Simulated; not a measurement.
The elements of this relaxed trial crystal are hidden behind letters.

```
lattice vectors (Å)
   6.0524    0.0000    0.0000
   0.0000    6.0524    0.0000
   0.0000    0.0000    3.0365
fractional positions
X 0.5000 0.5000 0.0000
Z 0.2962 0.0000 0.5000
Z 0.7038 0.0000 0.5000
Z 0.0000 0.2962 0.5000
Z 0.0000 0.7038 0.5000
```

All numbers below come from an electronic-structure code, DFT PBE, scalar-relativistic, plane waves, PAW. Cutoff 420 eV, Γ-centred 6×6×10 mesh (5-atom cell), Gaussian smearing of 0.10 eV, no spin polarisation.

```
Space group                               : P4/mmm (No. 123)
Conventional cell                         : a = 6.052 Å, c = 3.037 Å
Volume per atom                           : 22.25 Å³
Density                                   : 4.51 g/cm³
Formation energy                          : 0.00 eV/atom
Gap on the 6×6×10 mesh of the 5-atom cell : 0 eV (a metal)
```

Energies are uncorrected and count from the elements' standard states at the same level.

Question: X is an s-block element of period 3 and Z is a p-block element of period 4. Which elements are they?

Answer: X = Na, Z = Ga, so the formula is NaGa4. Density times volume gives a mean mass of 4.51 × 22.25/1.6605 = 60.4 u per atom, and this set has 60.4 u. Among the elements that the hints allow, noble gases aside, only these give it. Around Na lie 2 Na at 3.04 Å; Ga has 3 Ga at 2.47–2.54 Å.

Symmetry constrained the relaxation, so the result can be a saddle point. Another cell of the same search, in I4/mmm, lies 150 meV/atom lower, so this cell isn't the stable form at this level.

Cost: 3 of the runs behind this (PBE cell relaxation; inputs of 5 atoms) took 23 to 96 s of wall time each, on one thread of Intel Xeon at 2.7 GHz. Launch command: `dft run input.yaml --threads 1 --pin off --max-ram 2560MiB --backend cpu --events-out ev --progress --plain --runs-dir out`. The hosts were shared, and the program was a development build.
